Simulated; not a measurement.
Method: DFT PBE, scalar-relativistic, plane waves, PAW. All cells share a 420 eV cutoff and Γ-centred k meshes spaced at most about 0.3 Å⁻¹ (about 0.25 or finer for metals, 2π included). No spin polarisation.

Each guess is relaxed in cell and atoms at zero pressure, on a coarse mesh first where it starts far from rest and then on a converged one. The steps can't lower the symmetry of the start, but it can rise. Energies are static (0 K, no zero-point motion).

Two unrelaxed guesses for Te4W:

A.

```
CELL_PARAMETERS angstrom
4.11382 -4.93348 0.00000
4.11382 4.93348 0.00000
0.00000 0.00000 3.74865
ATOMIC_POSITIONS crystal
Te 0.73274 0.26726 0.50000
Te 0.28356 0.28356 0.00000
Te 0.71644 0.71644 0.00000
Te 0.26726 0.73274 0.50000
W 0.50000 0.50000 0.50000
```

B.

```
CELL_PARAMETERS angstrom
5.40689 0.00000 0.00000
0.00000 5.40689 0.00000
0.00000 0.00000 5.40689
ATOMIC_POSITIONS crystal
Te 0.00000 0.00000 0.00000
Te 0.50000 0.50000 0.00000
Te 0.50000 0.00000 0.50000
Te 0.00000 0.50000 0.50000
W 0.50000 0.50000 0.50000
```

Question: Do they relax into the same structure? If not, which is lower?

Answer: No. A ends lower, by 0.34 eV/atom. A: Cmmm at 30.4 Å³/atom → Cmmm at 29.8 Å³/atom; B: Pm-3m at 31.6 Å³/atom → Pm-3m at 29.7 Å³/atom. Counting Te atoms around W (those within 1.25 times the shortest such distance or 1.15 times the sum of covalent radii), the end of A and the end of B both have W 6. End of A. Conventional cell: a = 9.243 Å, b = 9.464 Å, c = 3.411 Å. Around Te on a site of symmetry m2m lies 1 W at 2.69 Å; Te on a site of symmetry 2mm has 2 W at 2.71 Å; W is surrounded by 6 Te at 2.69–2.71 Å and 2 W at 3.41 Å. End of B. Conventional cell: a = 5.294 Å. Te on a site of symmetry m-3m has 12 Te at 3.74 Å; Te on a site of symmetry 4/mmm has 2 W at 2.65 Å and 12 Te at 3.74 Å; W has 6 Te at 2.65 Å.

Ends held by symmetry can be saddle points. Neither end is the lowest form computed: that has space group P-1 (No. 2) and lies 203 meV/atom below the better end. Even the lowest of the cells shown lies +0.22 eV/atom against the elements. Weakly bound directions are ill-defined at this level, which has no dispersion term (Cmmm), and this can change margins and order among such cells. Spin–orbit coupling, which can matter for Te and W, is left out. Some structure types and database cells were kept out of the candidates from the start, so a known form may be missing.
